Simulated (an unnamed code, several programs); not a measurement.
AlBSb₂ as one 4-atom ordering (P-4m2) on the zincblende lattice, relaxed with PBE in the unnamed code (plane waves, PAW): the symmetry is P-4m2 (No. 115, tetragonal); a = 4.028 Å, c = 5.915 Å in the conventional setting, 23.99 Å³ an atom. B is surrounded by 4 Sb at 2.38 Å; Sb is surrounded by 2 B at 2.38 Å and 2 Al at 2.63 Å; Al is surrounded by 4 Sb at 2.63 Å. The cell was then scaled with its shape and fractional coordinates held, which makes it stiffer than a relaxed compression. No spin polarisation. The prototype was imposed, so other structures may be more stable.

```tsv
V (Å³/atom)	E (meV/atom)
22.548	19.76
23.987	0.00
24.707	4.18
25.426	15.78
```

**Question.** Pass a cubic E = c₀ + c₁u + c₂u² + c₃u³, with u = V − 24.167 Å³, through these points.

**Answer.** c₀ = 0.27, c₁ = +2.990, c₂ = 8.230, c₃ = -0.6505 (meV and Å³).

**Question.** Where is the minimum, and what bulk modulus follows?

**Answer.** dE/du = 0 at u = -0.178, so V₀ = 23.99 Å³. B = V₀ d²E/dV² = 23.99 × (2c₂ + 6c₃u) = 23.99 × 17.155 = 412 meV/Å³, and 1 meV/Å³ is 0.16022 GPa: 66 GPa. A third-order Birch-Murnaghan fit to all five points gives 23.99 Å³ and 65 GPa.

**Question.** Predict the energy and the pressure at the withheld volume, 23.267 Å³.

**Answer.** With u = -0.900: E ≈ 4.72 meV and P = −dE/dV ≈ +2.15 GPa. The run gives 4.67 meV and, from its stress, +2.13 GPa.

Timing: 5 of the runs behind this (PBE single point; inputs of 4 atoms) took 3.3 to 3.6 s of wall time each (median 3.4 s), on 2 threads of Arm Neoverse V1. Launch command: `dft run input.yaml --threads 2 --pin off --max-ram 2764MiB --backend cpu --events-out ev --progress --plain --runs-dir out`. The hosts were shared, so the times are rough. The unnamed code was a development build.
